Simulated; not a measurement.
**Two states of NiF2**

```
CELL_PARAMETERS angstrom
4.59162 0.00000 0.00000
0.00000 4.59162 0.00000
0.00000 0.00000 3.01831
ATOMIC_POSITIONS crystal
Ni 0.00000 0.00000 0.00000
Ni 0.50000 0.50000 0.50000
F 0.30400 0.30400 0.00000
F 0.69600 0.69600 0.00000
F 0.80400 0.19600 0.50000
F 0.19600 0.80400 0.50000
```

The numbers come from plane-wave PAW DFT: r2SCAN, 500 eV, 5×5×8 Γ-centred k points, gaussian occupations (width 0.012 eV). Nothing was relaxed.

State A: Ni1 up, Ni2 up (collinear spin). State B: Ni1 up, Ni2 down (collinear spin).

Question: Compare the two self-consistent states.

Answer: State B is lower by 12.0 meV an atom at zero smearing.

```
state  free energy (meV/atom)  largest moment in a small sphere (μB)  net moment (μB/cell)  gap on mesh (eV)  pressure (GPa)  largest force (eV/Å)
    A                    12.0                                   1.73                  4.00              2.49             6.3                  0.15
    B                     0.0                                   1.70                  0.00              3.10             5.8                  0.19
```

Origin: a known structure type with other elements, at an estimated volume, so it need not be a known compound. Caveats: gaps of Fe, Co and Ni magnets come out low on these datasets; an odd or shifted mesh can miss the band edges, so this level's true gap may be smaller.

Of two timed runs behind this (inputs of 6 atoms), the shorter took 93 s of wall time and the longer 1.9 min, on one thread (processor not recorded). The program was a development build.
